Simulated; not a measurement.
Computed with DFT PBE, scalar-relativistic, plane waves, PAW. Cutoff 420 eV, Γ-centred meshes of about 0.25 Å⁻¹ or finer for metals and 0.3 Å⁻¹ for insulators (2π included), Gaussian smearing. No spin polarisation.

Temperature and zero-point effects are left out.

Two relaxed structures of SiPdRu₅:

A.

Space group P4/mmm (No. 123). a = 3.945 Å, b = 3.945 Å, c = 6.499 Å, α = 90.00°, β = 90.00°, γ = 90.00°
| atom | site | symmetry | x | y | z |
| --- | --- | --- | --- | --- | --- |
| Si | 1b | 4/mmm | 0.0000 | 0.0000 | 0.5000 |
| Ru | 1a | 4/mmm | 0.0000 | 0.0000 | 0.0000 |
| Ru | 4i | 2mm. | 0.5000 | 0.0000 | 0.7143 |
| Pd | 1c | 4/mmm | 0.5000 | 0.5000 | 0.0000 |

B.

Space group P4/mmm (No. 123). a = 3.952 Å, b = 3.952 Å, c = 6.459 Å, α = 90.00°, β = 90.00°, γ = 90.00°
```json
{"atom": "Si", "site": "1b", "symmetry": "4/mmm", "x": "0.0000", "y": "0.0000", "z": "0.5000"}
{"atom": "Ru", "site": "1c", "symmetry": "4/mmm", "x": "0.5000", "y": "0.5000", "z": "0.0000"}
{"atom": "Ru", "site": "4i", "symmetry": "2mm.", "x": "0.5000", "y": "0.0000", "z": "0.2845"}
{"atom": "Pd", "site": "1a", "symmetry": "4/mmm", "x": "0.0000", "y": "0.0000", "z": "0.0000"}
```

**Question.** Which placement of the atoms is lower in energy, and by how much?

**Answer.** B is lower, by 84 meV/atom. The two share one framework of sites and differ in which element sits where. A has space group P4/mmm (No. 123), 14.4 Å³/atom and no gap on its mesh; B has space group P4/mmm (No. 123), 14.4 Å³/atom and no gap. Counting Pd or Ru atoms around Si (for each partner element, those within 1.25 times its shortest distance or 1.15 times the sum of covalent radii, where it is the nearest in units of that sum or under 1.3; a plus sign parts groups by distance over the sum of covalent radii), A has Si 8 and B has Si 8+2. Even the lower one lies +0.08 eV/atom against the reference forms of the elements (uncorrected), so neither is stable at this level. In A, Si is surrounded by 8 Ru at 2.41 Å and 2 Ru at 3.25 Å; Ru on a site of symmetry 4/mmm has 8 Ru at 2.71 Å, 4 Pd at 2.79 Å and 2 Si at 3.25 Å; Pd has 12 Ru at 2.71–2.79 Å; 1 more site not described. In B, Si has 8 Ru at 2.42 Å and 2 Pd at 3.23 Å; Ru on a site of symmetry 4/mmm has 8 Ru at 2.70 Å and 4 Pd at 2.79 Å; Pd is surrounded by 12 Ru at 2.70–2.79 Å and 2 Si at 3.23 Å; 1 more site not described. Both come from trial cells of a structure search.

Trial moments fell under 0.15 μB along the way in P4/mmm; another start might hold them. With atoms moved at random, B came back. A had no clear such test and can be a saddle point.

Wall-clock times, where recorded: PBE single point (2 runs, 7 atoms), 71 to 98 s each on one thread; PBE cell relaxation (2 runs, 7 atoms), 3.8 to 5.3 min each on one thread; PBE phonon run, 28 min on 3 threads. They ran on Intel Xeon at 2.5 GHz (Skylake/Cascade Lake). Launch command of the longest: `dft run input.yaml --threads 3 --pin off --max-ram 7680MiB --backend cpu --events-out ev --progress --plain --runs-dir out`. The times give a sense of scale, and aren't a controlled comparison. The hosts were shared, so the times are rough. The program was a development build.
